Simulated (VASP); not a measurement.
# Bi₂Te₃: convergence, band structure

Bi₂Te₃, R-3m (no. 166), 5 atoms in the cell. TB-mBJ; PAW potentials Bi_d, Te (PBE set). VASP 6.6.1.

Wanted: band energies at the path's corners within 0.02 eV; smallest gap over path and mesh within 0.01 eV.

What the run is for: bands; k points a path segment: 12; Route: KPOINTS_OPT.

Band energies at the path's corners: the two highest filled and two next bands alone, counted from the valence top.

POSCAR:
```
Bi2Te3
1.0
    2.1930000000      1.2661291403     10.1656666667
   -2.1930000000      1.2661291403     10.1656666667
    0.0000000000     -2.5322582807     10.1656666667
Bi Te
2 3
Direct
    0.6000000000      0.6000000000      0.6000000000
    0.4000000000      0.4000000000      0.4000000000
    0.7905000000      0.7905000000      0.7905000000
    0.2095000000      0.2095000000      0.2095000000
    0.0000000000      0.0000000000      0.0000000000
```

The series start from Plane-wave cutoff (eV): 280; k-point mesh: 5 × 5 × 5; Electronic threshold (eV): 1e-6; Precision mode (PREC): Accurate; Bands in all (NBANDS): 39; Aspherical gradient terms in the spheres (LASPH): yes. Each series keeps the choices made before it, and each single choice may use up half of a tolerance. Times cover all steps of a run.

## Plane-wave cutoff (eV)

| Plane-wave cutoff (eV) | Band energies at the path's corners, largest deviation (eV) | Smallest gap over path and mesh (eV) |
|---|---|---|
| 200 | 0.012 | 0.580 |
| 240 | 0.006 | 0.575 |
| 280 | 0.005 | 0.574 |
| 320 | 0.003 | 0.571 |
| 390 | 0.001 | 0.569 |
| 490 (reference) | 0.000 | 0.568 |

## k-point mesh

| k-point mesh | Band energies at the path's corners, largest deviation (eV) | Smallest gap over path and mesh (eV) |
|---|---|---|
| 2 × 2 × 2 | 0.043 | 0.603 |
| 3 × 3 × 3 | 0.012 | 0.581 |
| 4 × 4 × 4 | 0.005 | 0.573 |
| 5 × 5 × 5 | 0.004 | 0.571 |
| 6 × 6 × 6 | 0.001 | 0.570 |
| 7 × 7 × 7 (reference) | 0.000 | 0.570 |

## Question

The rows run from the loosest to the tightest. For each series: choose the loosest value from which every tighter one stays within half of the tolerance.

## Answer

- Plane-wave cutoff (eV): 320
- k-point mesh: 4 × 4 × 4

## All choices together

| Input | Band energies at the path's corners, largest deviation (eV) | Smallest gap over path and mesh (eV) |
|---|---|---|
| the program's defaults (naive) | 0.069 | 0.604 |
| chosen settings | 0.006 | 0.573 |
| reference settings throughout | 0.000 | 0.567 |

The chosen settings stay within the tolerance of the reference run, but the reference itself isn't shown to be converged in: k points a path segment, Electronic threshold (eV), Bands in all (NBANDS).

## The input

INCAR.step1:
```
  ISMEAR = 0
  SIGMA = 0.03
  LWAVE = T
  LCHARG = F
  NBANDS = 39
  PREC = Accurate
  LASPH = T
  LREAL = F
  ALGO = Normal
  EDIFF = 1E-6
  NELM = 120
  GGA_COMPAT = F
  ENCUT = 320
  EFERMI = MIDGAP
  GGA = PE
  KPAR = 4
```

INCAR.step2, as INCAR.step1 but for:
```
- LWAVE = T
- GGA = PE
+ METAGGA = MBJ
+ LWAVE = F
+ LMIXTAU = T
+ ISTART = 1
```

KPOINTS:
```
Automatic mesh
0
Gamma
  4 4 4
  0 0 0
```

KPOINTS_OPT:
```
path GLB1,BZGX,QFP1Z,LP
12
line-mode
reciprocal
 0.0000000000  0.0000000000  0.0000000000  G
 0.5000000000  0.0000000000  0.0000000000  L

 0.5000000000  0.0000000000  0.0000000000  L
 0.5000000000  0.1770083925 -0.1770083925  B1

 0.8229916075  0.5000000000  0.1770083925  B
 0.5000000000  0.5000000000  0.5000000000  Z

 0.5000000000  0.5000000000  0.5000000000  Z
 0.0000000000  0.0000000000  0.0000000000  G

 0.0000000000  0.0000000000  0.0000000000  G
 0.3385041962  0.0000000000 -0.3385041962  X

 0.6614958038  0.3385041962  0.0000000000  Q
 0.5000000000  0.5000000000  0.0000000000  F

 0.5000000000  0.5000000000  0.0000000000  F
 0.6614958038  0.6614958038  0.1770083925  P1

 0.6614958038  0.6614958038  0.1770083925  P1
 0.5000000000  0.5000000000  0.5000000000  Z

 0.5000000000  0.0000000000  0.0000000000  L
 0.8229916075  0.3385041962  0.3385041962  P
```

Commands (each step's output is kept before the next begins):
```
cat potpaw_PBE.64/Bi_d/POTCAR potpaw_PBE.64/Te/POTCAR > POTCAR
cp INCAR.step1 INCAR
mpirun -np 4 vasp_std > vasp.out
cp INCAR.step2 INCAR
mpirun -np 4 vasp_std > vasp.out
```

Limits: Spin-orbit coupling is off, though it shifts bands of the heavy elements by a tenth of an eV or more; 12 points a segment give these numbers, but are too few to draw the bands.

The chosen input took VASP 6.6.1 683 s on 4 cores (Intel Xeon Platinum 8259CL @ 2.50GHz (Skylake/Cascade Lake)), a shared host.

## An input that fails: too few electronic steps

The electronic loop stops at its limit of 7 steps.

Changes against the starting input:
```
- NELM = 120
+ NELM = 7
```
